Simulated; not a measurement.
**Notes on K2CuSe2**

```yaml
crystal:
  lattice:
    - [4.24081, 0.01779, 0.01480]
    - [-2.10500, 3.67068, -0.01561]
    - [0.03377, -0.02163, 9.69415]
  atoms:
    - { symbol: Se, position: [0.31523, 0.65090, 0.25668] }
    - { symbol: Se, position: [0.63871, 0.31512, 0.73970] }
    - { symbol: K, position: [0.00206, 0.00545, 0.99359] }
    - { symbol: K, position: [0.99458, 0.99784, 0.49455] }
    - { symbol: Cu, position: [0.67417, 0.33917, 0.25334] }
```

Method: PBE, spin-orbit coupling; PAW, plane waves to 420 eV, 5×5×2 Γ-centred mesh, fermi-dirac occupations (width 0.1 eV), atoms fixed.

No atom carries over 0.3 μB, and the net moment is 0.23 μB a cell; the state need not be the lowest.

Question: Where is the largest force?

Answer: The largest is on K4: 0.62 eV/Å, components (-0.03, -0.04, 0.62). It makes 137° with the line to a nearest neighbour, Se1 at 3.34 Å, pointing away from it.

Question: What does the stress say?

Answer: The pressure is -1.1 GPa (compression positive), so with the atoms held at these fractions the cell would first shrink.

Question: Give the Bader charges.

Answer: Bader charges in e: K +0.78, Cu +0.21, Se -0.88. In the mean K gives up most and Se takes most.

Question: What happens at the Fermi level?

Answer: It is a metal, with about 2.4 states/eV a cell as the mean within 0.25 eV of the Fermi level, mostly Se p (93 %).

Origin: a cell with a point defect, so it need not be a known compound. Caveats: the k mesh is coarse if the cell is a metal; the SCF threshold is loose for a stress.

Time and hardware: the run behind this (5 atoms in its input) took 6.2 min of wall time on 2 threads (processor not recorded). The program was a development build.
